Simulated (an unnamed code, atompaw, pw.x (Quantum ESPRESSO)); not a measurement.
From atom to crystal: PAW (atompaw) potential for N (Z = 7)

```
Element                 : N (Z = 7)
Generator               : atompaw 4.2.0.5
Type                    : PAW
Functional              : PBE
Relativity              : scalar-relativistic
Frozen core             : [He]
Valence charge          : 5
Reference configuration : 2s2 2p3
Partial waves           : 2s (bound): rc 2.50 bohr; 2s channel at -0.35 Ry: rc 2.50 bohr; 2p (bound): rc 2.50 bohr; 2p channel at 1.25 Ry: rc 2.50 bohr; 3d channel at 0.05 Ry: rc 2.50 bohr
Local potential         : bessel scheme, radius 1.80 bohr
Core correction         : smooth core density matched at 1.50 bohr
Augmentation charge     : besselshape compensation charge, radius 2.45 bohr; PAW radius 2.50 bohr; waves and projectors: custom polynom vanderbiltortho
```

Crystal test: bcc N in pw.x 7.5, no spin, 18³ k-points, Fermi–Dirac smearing 0.01 Ry, cutoffs 40/400 Ry. The reference is all-electron LAPW (unnamed code) with the same functional, mesh and smearing; V0 and B0 come from Birch–Murnaghan fits to the pressures at five volumes. Errors are pseudo minus all-electron; Δ is the rms difference of the E(V) curves that follow from these fits, minima aligned, over ±6 % about the mean V0. Mesh and smearing are coarse, so the numbers serve the comparison and aren't converged zero-temperature values; the lattice is a test structure that the element need not adopt. Spin polarisation is left out.

All-electron: a0 = 2.438 Å (V0 = 7.24 Å³/atom), B0 = 184.8 GPa.

Problem. How far does the potential miss the all-electron equation of state?

Solution. mean pressure error (GPa): +2.97; a0 (Å): 2.450; a0 error (%): +0.49; B0 error (%): +3.3; Δ (meV/atom): 4.5. The largest radius (2.50 bohr) exceeds half the bond length (2.00 bohr), so the spheres overlap, which is one possible source of error among others. This is a poor potential for the solid.

```tsv
V (Å³/atom)	P all-electron (GPa)	P pseudo (GPa)
6.885	10.40	14.44
7.066	4.82	8.23
7.247	-0.09	2.76
7.428	-4.43	-2.00
7.609	-8.24	-6.13
```

Problem. At the middle volume, how do free energy and pressure move when the wave cutoff is lowered (ecutrho held at 400 Ry)?

Solution.

```csv
cutoff (Ry),shift of F (meV/atom),shift of P (GPa)
18,+10.1,-1.00
24,+1.0,-0.07
32,+0.4,-0.05
```

The run at the middle volume (195 k-points, 9 iterations) took about 6.5 s on one core of a shared host (AMD EPYC 9R45 96-Core Processor, 96 threads, 376 GiB, load 85).
